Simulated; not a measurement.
Level of theory: DFT PBE, scalar-relativistic, plane waves, PAW. All cells share a 420 eV cutoff and Γ-centred k meshes spaced at most about 0.3 Å⁻¹ (about 0.25 or finer for metals, 2π included). No spin polarisation.

These are static total energies at zero pressure.

Compare these two cells of Hf4WF, each relaxed at this level.

1. Space group P-6m2 (No. 187), hexagonal, a = 6.024 Å, c = 4.548 Å. Around Hf on a site of symmetry -6m2 lie 6 Hf at 2.89 Å, 3 F at 3.48 Å and 3 W at 3.48 Å; Hf on a site of symmetry mm2 is surrounded by 2 W at 2.83 Å, 6 Hf at 2.89–3.10 Å and 4 F at 3.77 Å; W is surrounded by 6 Hf at 2.83 Å, 3 F at 3.48 Å and 3 Hf at 3.48 Å; around F lie 3 Hf at 3.48 Å, 3 W at 3.48 Å and 12 Hf at 3.77 Å (long contacts).

2. Space group F-43m (No. 216), cubic, a = 7.977 Å. Hf is surrounded by 6 Hf at 2.75–2.89 Å, 3 W at 3.30 Å and 3 F at 3.31 Å; W has 12 Hf at 3.30 Å and 4 F at 3.45 Å; F is surrounded by 12 Hf at 3.31 Å and 4 W at 3.45 Å (long contacts).

**Question.** Which form is favoured at zero pressure, and by what margin per atom?

**Answer.** They are level within the accuracy (3 meV/atom apart, with cell 1 the lower in these runs). Cell 1 has space group P-6m2 (No. 187), 23.8 Å³/atom and no gap on its mesh; cell 2 has space group F-43m (No. 216), 21.2 Å³/atom and no gap. The shortest distance is 2.83 Å (Hf–W) in cell 1 and 2.75 Å (Hf–Hf) in cell 2. Even the lower one lies +0.84 eV/atom against the reference forms of the elements (uncorrected), so neither is stable at this level. Both come from invented guesses. The lowest form computed isn't among them: it has space group P4/mmm (No. 123), 19.2 Å³/atom and lies 1.09 eV/atom below the best shown.

For metals, differences of a few meV/atom aren't resolved. These runs have no spin–orbit coupling, which can matter for Hf and W. A magnetic state wasn't ruled out in cells without spin, among them P-6m2, F-43m. Cells relaxed within their symmetry can be saddle points. Some candidate types were left out of the draw beforehand, so a known form may be missing.
